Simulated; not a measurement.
## Charge transition levels of Co started on an Al site in zincblende AlAs

Supercell of 64 atoms (a = 11.348 Å, b = 11.348 Å, c = 11.348 Å, α = 90.00°, β = 90.00°, γ = 90.00°), the single k point (¼, ¼, ¼) without its symmetry partners, the program with PAW and plane waves, without spin–orbit coupling. Each charge state was relaxed with PBEsol; where several starts ran, each row takes the lowest. The valence top and gap of the host come from its small cell on a dense mesh, with the band extrema sought between the mesh points, lined up by the mean potential. Energies hold the monopole and alignment terms (assumed dielectric constant 10.1) and put the Fermi level at the host's valence top.

PBEsol (host gap 1.34 eV):

| charge | energy less that of q = +1 (eV) | moment (μB) | nearest atoms to the placed atom or the middle of the vacant sites (Å) |
| --- | --- | --- | --- |
| +1 | 0.000 | 1.0 | As 2.29, As 2.29, As 2.29, As 2.29 |
| 0 | 0.173 | 2.0 | As 2.32, As 2.32, As 2.32, As 2.33 |
| −1 | 0.655 | 3.0 | As 2.35, As 2.35, As 2.35, As 2.35 |

(1) Where do the PBEsol transition levels lie? A level (q/q′) is [E(q′) − E(q)]/(q − q′).

A level within a few tenths of an eV of an edge may be shallow, or near the edge only because that functional's gap is too small. A cell of this size at one k point can't place a shallow carrier.

Results:

(1) Among the charges computed, from the valence top: (+1/0) at 0.17 eV; (0/−1) at 0.48 eV.

Cobalt on the aluminium site acts as an acceptor, with its (0/−1) level in the lower half of the PBEsol gap. Neutral substitution for Al corresponds formally to Co(III), d⁶, and the captured electron gives Co(II), d⁷. The moments of 2.0 and 3.0 μB fit a filled e shell with two and then three majority-spin t2 electrons, the last being the half-filled t2 shell familiar for tetrahedral Co(II). The t2 orbitals point towards the ligands and are antibonding with As p, which probably explains why the Co–As distances grow from 2.29 to 2.35 Å as electrons are added.

The donor level (+1/0) is too close to the valence top to count as a firm deep level. The moment of 1.0 μB in the positive state would suit d⁵ with one t2 electron, but also a hole largely on arsenic coupled antiparallel to the Co spin. Whether cobalt can bind a second extra electron, which would have to enter the minority-spin t2 shell, remains untested.

Wall-clock times: PBEsol single point (6 runs), 0.7 to 20 s each on 2 to 8 threads, plus one NVIDIA GB300 GPU for 3 of the runs; PBEsol relaxation (3 runs, 64 atoms), 12 to 15 s each on one NVIDIA GB300 GPU, with 8 threads. They ran on 2 to 8 threads of Arm Neoverse V2 (where recorded), plus one NVIDIA GB300 GPU for 6 of the runs. Each time covers all that its run computed. Some machines were shared with other jobs. The program was a development build.
